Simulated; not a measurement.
Level of theory: DFT PBE, scalar-relativistic, plane waves, PAW. All cells share a 420 eV cutoff and Γ-centred k meshes spaced about 0.3 Å⁻¹ or finer (0.25 for metals, 2π included). No spin polarisation in the final relaxations.

Temperature and zero-point effects are left out. All come from trial cells, and lower structures may exist.

Problem. These unrelaxed guesses for SnGe7 are each relaxed within their symmetry. Order them by the energy at which they end, lowest first.
A.

```
Sn Ge
1.0
     4.08000    0.00000    0.00000
     0.00000    4.08000    0.00000
     0.00000    0.00000   11.60000
Sn Ge
1 7
Direct
  0.00000 0.00000 0.00000
  0.50000 0.50000 0.75000
  0.00000 0.50000 0.62500
  0.50000 0.50000 0.25000
  0.50000 0.00000 0.37500
  0.50000 0.00000 0.87500
  0.00000 0.50000 0.12500
  0.00000 0.00000 0.50000
```

B.

```
Sn Ge
1.0
     5.22000    0.00000    0.00000
     0.00000    5.22000    0.00000
     0.00000    0.00000    5.70000
Sn Ge
1 7
Cartesian
  0.0000 0.0000 0.0000
  0.0000 0.0000 2.8500
  0.0000 2.6100 3.5625
  2.6100 2.6100 4.2750
  2.6100 0.0000 4.9875
  0.0000 2.6100 0.7125
  2.6100 2.6100 1.4250
  2.6100 0.0000 2.1375
```

C.

```
Sn Ge
1.0
     8.15000    0.00000    0.00000
    -4.07500    7.05811    0.00000
     0.00000    0.00000    6.68000
Sn Ge
2 14
Direct
  0.33333 0.66667 0.56250
  0.66667 0.33333 0.06250
  0.66667 0.83333 0.43750
  0.16667 0.83333 0.43750
  0.16667 0.33333 0.43750
  0.66667 0.33333 0.43750
  0.83333 0.66667 0.56250
  0.33333 0.16667 0.56250
  0.83333 0.16667 0.56250
  0.83333 0.66667 0.93750
  0.33333 0.16667 0.93750
  0.83333 0.16667 0.93750
  0.33333 0.66667 0.93750
  0.66667 0.83333 0.06250
  0.16667 0.83333 0.06250
  0.16667 0.33333 0.06250
```

Solution. A (ends in P-4m2, 0 meV/atom), C (ends in P6_3mc, 12 meV/atom), B (ends in P-4m2, 194 meV/atom).

The k mesh leaves some 4 meV/atom of noise in the energy of each metallic cell. Cells relaxed within their symmetry can be saddle points. Some structure types and database cells were kept out of the candidates from the start, so a known form may be missing.

Time and hardware: 6 of the runs behind this (PBE cell relaxation; inputs of 8 to 16 atoms) needed 49 s to 10 min of wall time each (median 3.5 min), on one thread of Intel Xeon at 2.7 GHz. Launch command: `dft run input.yaml --threads 1 --pin off --max-ram 2560MiB --backend cpu --events-out ev --progress --plain --runs-dir out`. The hosts were shared, so the times are rough. The program was a development build.
